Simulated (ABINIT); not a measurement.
# Al2P (C2/m) in ABINIT: settings compared

Aim: see how the results for Al2P move with the level of theory and the settings. Levels: PBE, PBEsol. Tasks: single point.

All numbers are computed with ABINIT 10.8.3 (patched build); they aren't measurements. Logs are shortened: lines on timing, memory, paths and dates and some standing lists are left out, and cuts for length are marked. The log counts tension as positive stress, the text compression.

## 1. The structure

It takes space group C2/m (No. 12, monoclinic). Conventional cell: a = 5.042 Å, b = 3.392 Å, c = 5.042 Å, α = 90.00°, β = 95.50°, γ = 90.00°. Around Al (site symmetry m) lie 1 P at 1.87 Å. P (site symmetry 2/m) has 2 Al at 1.87 Å as nearest neighbours.

The cell was built by a generator and needn't be a form met in nature.

## 2. Single point, PBE

run.abi reads:

```
# Pseudopotentials
pp_dirpath "./"
pseudos "13_Al_3_1.9_1.9_pbe_n_v1.0.psp8, 15_P_5_1.8_1.9_pbe_n_v1.0.psp8"

# Structure
acell 3*1.0 Angstrom
rprim
     2.5210420800    -1.6957682000     0.0000000000
     2.5210420800     1.6957682000     0.0000000000
    -0.4832600200     0.0000000000     5.0188744900
ntypat 2
znucl 13 15
natom 3
typat 1 1 2
xred
     0.7500000000     0.7500000000     0.7500000000
     0.2500000000     0.2500000000     0.2500000000
     0.5000000000     0.5000000000     0.0000000000
chkprim 0
chksymtnons 0
tolsym 1.0e-6

# Plane-wave basis
ecut 14.0

# k points
kptopt 1
ngkpt 7 7 4
nshiftk 1
shiftk 0.0 0.0 0.0

# Exchange and correlation
ixc 11

# Bands and occupations
nband 10
occopt 3
tsmear 0.05 eV

# SCF cycle
nstep 100
tolvrs 1.0e-10

# Output
iomode 3
prtwf 0
prtden 0
prteig 0
prtebands 0
enunit 1
prtvol 2
```

Potentials or basis: SPMS NC PBE v1.0.

Run with:

```
> abinit run.abi > log 2>&1
```

run.abo:

```text
.Version 10.8.3 of ABINIT
 Symmetries : space group C2/m (# 12); Bravais mC (1-face-center monocl.)
================================================================================
 Values of the parameters that define the memory need of the present run
     intxc =       0    ionmov =       0      iscf =       7    lmnmax =       6
     lnmax =       6     mgfft =      36  mpssoang =       3    mqgrid =    3001
     natom =       3  nloc_mem =       1    nspden =       1   nspinor =       1
    nsppol =       1      nsym =       4    n1xccc =    2501    ntypat =       2
    occopt =       3   xclevel =       2
       mpw =         742          nfft =       14400          nkpt =          60
================================================================================
================================================================================

--------------------------------------------------------------------------------
------------- Echo of variables that govern the present computation ------------
--------------------------------------------------------------------------------
 -outvars: echo values of preprocessed input variables --------
            acell      1.8897261259E+00  1.8897261259E+00  1.8897261259E+00 Bohr
              amu      2.69815390E+01  3.09737620E+01
          chkprim           0
      chksymtnons           0
             ecut      1.40000000E+01 Hartree
           enunit           1
              ixc          11
         kptrlatt        7    0    0      0    7    0      0    0    4
          kptrlen      3.81126542E+01
            natom           3
            nband          10
            ngfft          20      20      36
             nkpt          60
            nstep         100
             nsym           4
           ntypat           2
           occopt           3
           prtden           0
        prtebands           0
           prteig           0
           prtvol           2
            prtwf           0
            rprim      2.5210420800E+00 -1.6957682000E+00  0.0000000000E+00
                       2.5210420800E+00  1.6957682000E+00  0.0000000000E+00
                      -4.8326002000E-01  0.0000000000E+00  5.0188744900E+00
          spgroup          12
           tolsym      1.00000000E-06
           tolvrs      1.00000000E-10
           tsmear      1.83746611E-03 Hartree
            typat      1  1  2
           xangst      3.4191181050E+00 -9.3467598589E-17  3.7641558675E+00
                       1.1397060350E+00 -1.1683449824E-17  1.2547186225E+00
                       2.5210420800E+00 -2.3366899647E-17  0.0000000000E+00
            xcart      6.4611968106E+00 -1.7662816298E-16  7.1132236848E+00
                       2.1537322702E+00 -2.2078520372E-17  2.3710745616E+00
                       4.7640790831E+00 -4.4157040745E-17  0.0000000000E+00
             xred      7.5000000000E-01  7.5000000000E-01  7.5000000000E-01
                       2.5000000000E-01  2.5000000000E-01  2.5000000000E-01
                       5.0000000000E-01  5.0000000000E-01  0.0000000000E+00
            znucl       13.00000   15.00000
[... 326 lines left out ...]
  13.49649   14.20436
 kpt#   3, nband= 10, wtk=  0.02041, kpt=  0.2857  0.0000  0.0000 (reduced coord)
  -7.43003   -0.07405    0.60782    2.36905    5.37400    7.98991    9.32988   10.05583
  13.52729   14.99257
 kpt#   4, nband= 10, wtk=  0.02041, kpt=  0.4286  0.0000  0.0000 (reduced coord)
  -6.14905   -1.96629    1.11937    4.08735    5.01061    5.82443    6.90315    8.65933
  13.33393   14.83625
 kpt#   5, nband= 10, wtk=  0.01020, kpt=  0.1429  0.1429  0.0000 (reduced coord)
  -8.28762   -0.82527    1.29841    4.69630    4.99266   10.09485   11.72740   11.78038
  12.77370   13.52291
 kpt#   6, nband= 10, wtk=  0.02041, kpt=  0.2857  0.1429  0.0000 (reduced coord)
  -7.55153   -0.19490    1.64602    2.31100    4.56494    9.27038   10.42090   11.27172
[... 148 lines left out ...]
 kpt#  56, nband= 10, wtk=  0.02041, kpt=  0.4286  0.2857  0.5000 (reduced coord)
  -5.87252   -0.47623    0.24573    2.12964    5.27319    7.60325    8.93985    9.15605
  11.11592   12.90167
 kpt#  57, nband= 10, wtk=  0.02041, kpt= -0.4286  0.2857  0.5000 (reduced coord)
  -4.89591   -1.36814    0.52047    1.29352    4.14194    5.94049    9.72190   11.70798
  12.02199   12.82270
 kpt#  58, nband= 10, wtk=  0.01020, kpt= -0.2857  0.2857  0.5000 (reduced coord)
  -5.46100   -0.24720   -0.17377    0.77740    4.51057    6.09301    9.33297   11.01933
  12.71077   13.20163
 kpt#  59, nband= 10, wtk=  0.01020, kpt=  0.4286  0.4286  0.5000 (reduced coord)
  -5.09866   -1.42801    0.80591    2.79902    4.40831    6.89344    8.70362    9.00259
  10.81239   12.33504
 kpt#  60, nband= 10, wtk=  0.01020, kpt= -0.4286  0.4286  0.5000 (reduced coord)
  -4.50587   -1.88606    1.35169    1.47752    4.07261    6.63396    8.65846    9.74939
  11.01446   13.44531
 Total charge density [el/Bohr^3]
)     Maximum=    1.6210E-01  at reduced coord.    0.6000    0.6000    0.9167
)Next maximum=    1.6210E-01  at reduced coord.    0.4000    0.4000    0.0833
)     Minimum=    4.9756E-04  at reduced coord.    0.2500    0.2500    0.2500
)Next minimum=    4.9756E-04  at reduced coord.    0.7500    0.7500    0.7500
   Integrated=    1.1000E+01

--- !EnergyTerms
iteration_state     : {dtset: 1, }
comment             : Components of total free energy in Hartree
kinetic             :  4.96263092352308E+00
hartree             :  1.66072988116991E+00
xc                  : -4.49113353167365E+00
Ewald energy        : -1.14869156771496E+01
psp_core            :  1.16476758567124E+00
local_psp           : -4.91166461170572E+00
non_local_psp       :  1.71085648580432E+00
internal            : -1.13907289443605E+01
'-kT*entropy'       : -2.32876310989071E-04
total_energy        : -1.13909618206715E+01
total_energy_eV     : -3.09963861815514E+02
band_energy         :  3.37471430497070E-01
...

 Cartesian components of stress tensor (hartree/bohr^3)
  sigma(1 1)= -3.46512095E-03  sigma(3 2)=  0.00000000E+00
  sigma(2 2)= -5.83140454E-04  sigma(3 1)=  2.17862557E-03
  sigma(3 3)= -2.30934706E-03  sigma(2 1)=  0.00000000E+00

-Cartesian components of stress tensor (GPa)         [Pressure=  6.2349E+01 GPa]
- sigma(1 1)= -1.01947378E+02  sigma(3 2)=  0.00000000E+00
- sigma(2 2)= -1.71565845E+01  sigma(3 1)=  6.40973772E+01
- sigma(3 3)= -6.79433362E+01  sigma(2 1)=  0.00000000E+00

== END DATASET(S) ==============================================================
================================================================================

 -outvars: echo values of variables after computation  --------
            acell      1.8897261259E+00  1.8897261259E+00  1.8897261259E+00 Bohr
           etotal     -1.1390961821E+01
            fcart      1.4005424863E-01  2.1113132857E-17 -1.6691550061E-01
                      -1.4005424863E-01 -2.1113132857E-17  1.6691550061E-01
                      -0.0000000000E+00 -0.0000000000E+00 -0.0000000000E+00
            rprim      2.5210420800E+00 -1.6957682000E+00  0.0000000000E+00
                       2.5210420800E+00  1.6957682000E+00  0.0000000000E+00
                      -4.8326002000E-01  0.0000000000E+00  5.0188744900E+00
           strten     -3.4651209515E-03 -5.8314045401E-04 -2.3093470599E-03
                       0.0000000000E+00  2.1786255682E-03  0.0000000000E+00
           xangst      3.4191181050E+00 -9.3467598589E-17  3.7641558675E+00
                       1.1397060350E+00 -1.1683449824E-17  1.2547186225E+00
                       2.5210420800E+00 -2.3366899647E-17  0.0000000000E+00
             xred      7.5000000000E-01  7.5000000000E-01  7.5000000000E-01
                       2.5000000000E-01  2.5000000000E-01  2.5000000000E-01
                       5.0000000000E-01  5.0000000000E-01  0.0000000000E+00
 Calculation completed.
```

Run time: 8.4 s. Hardware: 1 thread of Arm Neoverse V2, shared host; peak memory 0.06 GiB.

What came out:

| Quantity | Value |
| --- | --- |
| Free energy | -309.9639 eV |
| Pressure | 62.3 GPa |
| Largest force | 11.204 eV/Å |
| Band gap on the k mesh | none (metal or under the smearing width) |
| Valence electrons inside the program's atomic spheres | Al 1.13; P 3.37 |

Forces in eV/Å, atoms in the order of the input:
```
Al   7.202  0.000 -8.583
Al  -7.202  0.000  8.583
P    0.000  0.000  0.000
```

Caveat: the pressure on the cell as given is tens of GPa; forces of over 1 eV/Å show positions far from the minimum, so gaps and moduli don't describe the material at rest.

## 3. Single point, PBEsol

run.abi reads:

```
# Pseudopotentials
pp_dirpath "./"
pseudos "Al.upf, P.upf"

# Structure
acell 3.0383026441 3.0383026441 5.0420870077 Angstrom
rprim
     0.8297534431    -0.5581301136     0.0000000000
     0.8297534431     0.5581301136     0.0000000000
    -0.0958452362     0.0000000000     0.9953962481
ntypat 2
znucl 13 15
natom 3
typat 1 1 2
xred
     0.7500000000     0.7500000000     0.7500000000
     0.2500000000     0.2500000000     0.2500000000
     0.5000000000     0.5000000000     0.0000000000
chkprim 0
chksymtnons 0
tolsym 1.0e-6

# Plane-wave basis
ecut 598.650497 eV

# k points
kptopt 1
ngkpt 7 7 4
nshiftk 1
shiftk 0.0 0.0 0.0

# Exchange and correlation
ixc -116133

# Bands and occupations
nband 10
occopt 3
tsmear 0.05 eV

# SCF cycle
nstep 100
tolvrs 1.0e-10

# Output
iomode 3
prtwf 0
prtden 0
prteig 0
prtebands 0
enunit 2
```

Potentials or basis: PseudoDojo NC SR PBEsol v0.4.1 standard.

Run with:

```
> abinit run.abi > log 2>&1
```

It took 19 s on 1 thread of Arm Neoverse V2, shared host; peak memory 0.07 GiB.

It converged, with:

| Item | Value |
| --- | --- |
| Free energy | -310.2712 eV |
| Pressure | 60.0 GPa |
| Largest force | 11.070 eV/Å |
| Band gap on the k mesh | none (metal or under the smearing width) |
| Valence electrons inside the program's atomic spheres | Al 1.13; P 3.35 |

Forces in eV/Å, atoms in the order of the input:
```
Al   7.156  0.000 -8.445
Al  -7.156  0.000  8.445
P    0.000  0.000  0.000
```

Stress tensor (GPa, compression positive):
```
 99.00   0.00 -63.85
  0.00  14.90   0.00
-63.85   0.00  65.96
```

Levels at points of the mesh, in eV from the Fermi level:
```tsv
k point	band 3	band 4	band 5	band 6	band 7	band 8
(0.00, 0.00, 0.00)	-6.20	-0.68	-0.55	2.57	3.42	6.37
(0.00, 0.00, 0.50)	-2.08	-0.62	-0.07	0.21	2.70	3.69
```

Caveat: the pressure on the cell as given is tens of GPa; forces of over 1 eV/Å show positions far from the minimum, so gaps and moduli don't describe the material at rest.
